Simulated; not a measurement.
# MgWO4: a short molecular-dynamics run

What does MgWO4 do over 8 steps of 0.5 fs at constant energy, with velocities drawn for 300 K? The cell is a randomly packed cell of 12 atoms, taken as it stands, without a relaxation.

Method: DFT PBE, plane waves, PAW, scalar-relativistic, no spin polarisation.

## (1) The starting structure

The cell holds 12 atoms (Mg2O8W2): a = 4.936 Å, b = 5.398 Å, c = 6.075 Å, α = 99.60°, β = 77.73°, γ = 112.90°.

Structure file:

```
CELL_PARAMETERS angstrom
4.80645 -0.19056 1.10680
-1.63995 4.95006 -1.39338
-0.04394 0.58229 6.04696
ATOMIC_POSITIONS crystal
Mg 0.51141 0.66200 0.59080
Mg 0.41017 0.84148 0.21687
W 0.29295 0.13598 0.81253
W 0.80583 0.45625 0.15745
O 0.77316 0.50947 0.77294
O 0.22891 0.38140 0.24635
O 0.35892 0.22528 0.41935
O 0.80689 0.81354 0.95434
O 0.98146 0.90278 0.40926
O 0.06843 0.69946 0.56913
O 0.92067 0.06457 0.19833
O 0.82083 0.18996 0.72076
```

## (2) Molecular dynamics

input.yaml

```yaml
crystal:
  lattice:
    - [4.806455, -0.190564, 1.106801]
    - [-1.639952, 4.950063, -1.393382]
    - [-0.043945, 0.58229, 6.046962]
  atoms:
    - { symbol: Mg, position: [0.511414, 0.662, 0.5908] }
    - { symbol: Mg, position: [0.410167, 0.84148, 0.216871] }
    - { symbol: W, position: [0.292946, 0.135978, 0.812531] }
    - { symbol: W, position: [0.805829, 0.456248, 0.157453] }
    - { symbol: O, position: [0.773155, 0.509469, 0.772942] }
    - { symbol: O, position: [0.228911, 0.381396, 0.246354] }
    - { symbol: O, position: [0.358923, 0.225284, 0.419354] }
    - { symbol: O, position: [0.80689, 0.813541, 0.954337] }
    - { symbol: O, position: [0.981461, 0.902777, 0.409265] }
    - { symbol: O, position: [0.068434, 0.699464, 0.569135] }
    - { symbol: O, position: [0.92067, 0.064566, 0.198327] }
    - { symbol: O, position: [0.820835, 0.189965, 0.720763] }
kpoints:
  mp_grid: { grid: [3, 3, 3] }
magnetization:
  spin_polarized: false
scf:
  max_iter: 80
hamiltonian:
  pseudopotentials: { kind: paw }
  xc: pbe
basis:
  ecutwfc: 420
md:
  timestep: 0.5
  n_steps: 8
  ensemble: nve
  temperature: 300.0
  initial_velocities: maxwell_boltzmann
  seed: 739006
```

Command:

```console
dft run input.yaml --threads 2 --pin off --max-ram 2560MiB --backend cpu --events-out ev --progress --plain --runs-dir out
```

The program printed:

```text
Error: YAML parse error: `scf.occupations.method` is required: fixed only where the cell keeps a band gap throughout the run, explicit beside scf.occupations.values (under evaluate: without them), else a smearing such as fermi_dirac (scf.occupations.width is optional; its entry in the input reference gives the default)
```

Wall time 0.01 s (2 threads, shared host); peak memory 0.07 GiB.

The input was refused before any calculation.

## (3) Diagnosis

Nothing was computed: the input was turned down at the start. Its message: «`scf.occupations.method` is required: fixed only where the cell keeps a band gap throughout the run, explicit beside scf.occupations.values (under evaluate: without them) ...»

A block that this kind of run needs isn't there.

Remedy: add the missing setting.

## (4) Results

| quantity | value |
| --- | --- |
| outcome | refused |

**Reading.** No trajectory came of this input.
